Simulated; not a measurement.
**CdCl2**

```xyz
3
Lattice="0.0000 3.2936 3.2936 3.2936 0.0000 3.2936 3.2936 3.2936 0.0000" Properties=species:S:1:pos:R:3 pbc="T T T"
Cd    0.0000    0.0000    0.0000
Cl    1.6468    1.6468    1.6468
Cl    4.9404    4.9404    4.9404
```

Atoms are numbered in the order listed.

The conventional cell has a = 6.587 Å, b = 6.587 Å, c = 6.587 Å, α = 90.00°, β = 90.00°, γ = 90.00°. Cd (atom 1) has 8 Cl at 2.85 Å as nearest neighbours. Around Cl (atom 2) lie 4 Cd at 2.85 Å.

The structure comes from a relaxation in the same program, started in the fluorite type, and has space group Fm-3m. Whether it is a known phase or the ground state wasn't checked.

Methods: DFT, PBE, all-electron LAPW, scalar-relativistic; DFT, PBE, PAW with the program's default frozen-core files, scalar-relativistic.

For LAPW: a Γ-centred 11×11×11 k mesh, Fermi–Dirac smearing of 0.03 eV, basis error target 1 meV/atom, no spin polarisation. PAW takes a cutoff of 420 eV at this cell. The runs share mesh, smearing and spin set-up. Values come from LAPW unless marked.

| Item | Value |
| --- | --- |
| Band gap | 1.44 eV, indirect from W (0.5, 0.25, 0.75) to Γ |
| Smallest direct gap on the path | 2.27 eV |
| Pressure at this cell | 0.04 GPa |
| Volume per atom | 23.82 Å³ |

(1) Give the computed value. Löwdin charges (with 0.16 e of the cell spilling out of the atomic basis, so their sizes and signs hang on that basis).

(2) Give the computed value. Bader charges (from the PAW run).

Results:

(1) Cd1 1.36, Cl2 -0.60 e.

(2) Cd1 +1.20, Cl2 -0.60 e.

Timing: of two timed runs behind this (inputs of 3 atoms), the shorter took 18 s of wall time and the longer 31 s, on one thread (processor not recorded). The program was a development build.
